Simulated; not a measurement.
Relaxing SiSb₂O₃

Theory: DFT PBE, scalar-relativistic, plane waves, PAW. Cutoff 420 eV, Γ-centred k mesh, Gaussian smearing, no spin polarisation in the final step.

The start puts SiSb₂O₃ on the sites of a reported CsAu3S2 cell (P-3m1, No. 164), with Si in place of Cs, Sb in place of S, O in place of Au, at a guessed volume.

```yaml
crystal:
  lattice:
    - [5.35819, 0.00000, 0.00000]
    - [-2.67909, 4.64033, 0.00000]
    - [0.00000, 0.00000, 4.39593]
  atoms:
    - { symbol: Si, position: [0.00000, 0.00000, 0.50000] }
    - { symbol: Sb, position: [0.66667, 0.33333, 0.29300] }
    - { symbol: Sb, position: [0.33333, 0.66667, 0.70700] }
    - { symbol: O, position: [0.50000, 0.00000, 0.00000] }
    - { symbol: O, position: [0.00000, 0.50000, 0.00000] }
    - { symbol: O, position: [0.50000, 0.50000, 0.00000] }
```

Cell and atoms relax at zero pressure; the relaxation can't lower the symmetry of the start. After a coarse first stage the cell is made exact in the group found at 0.06 Å.

Energies over the elements count from the elements' standard structures at the same level (O₂ as a molecule), with no empirical corrections.

Task: What does it relax into?

Result: It keeps P-3m1 (No. 164). Conventional cell: a = 5.620 Å, c = 4.356 Å. Si has 6 Sb at 3.42 Å and 12 O at 3.56 Å; around Sb lie 3 O at 1.96 Å; around O lie 2 Sb at 1.96 Å.

```xyz
6
Lattice="5.6199 0.0000 0.0000 -2.8100 4.8670 0.0000 0.0000 0.0000 4.3559" Properties=species:S:1:pos:R:3 pbc="T T T"
Si    0.0000    0.0000    2.1779
Sb    2.8100    1.6223    1.1068
Sb    0.0000    3.2447    3.2491
O     2.8100    0.0000    0.0000
O    -1.4050    2.4335    0.0000
O     1.4050    2.4335    0.0000
```

Task: What are its volume, energy, density and gap?

Result: The volume per atom is 19.86 Å³, the density is 4.45 g/cm³ and the energy over the elements is -0.34 eV/atom. The gap on the 12×12×10 mesh is 0 eV (a metal).

The final run used a 12×12×10 mesh on its 6-atom cell and 0.10 eV smearing. For metals, differences of a few meV/atom aren't resolved. Spin–orbit coupling is left out. Symmetry constrained the relaxation, so the result can be a saddle point. The steps took roughly 2.9 core-minutes in all.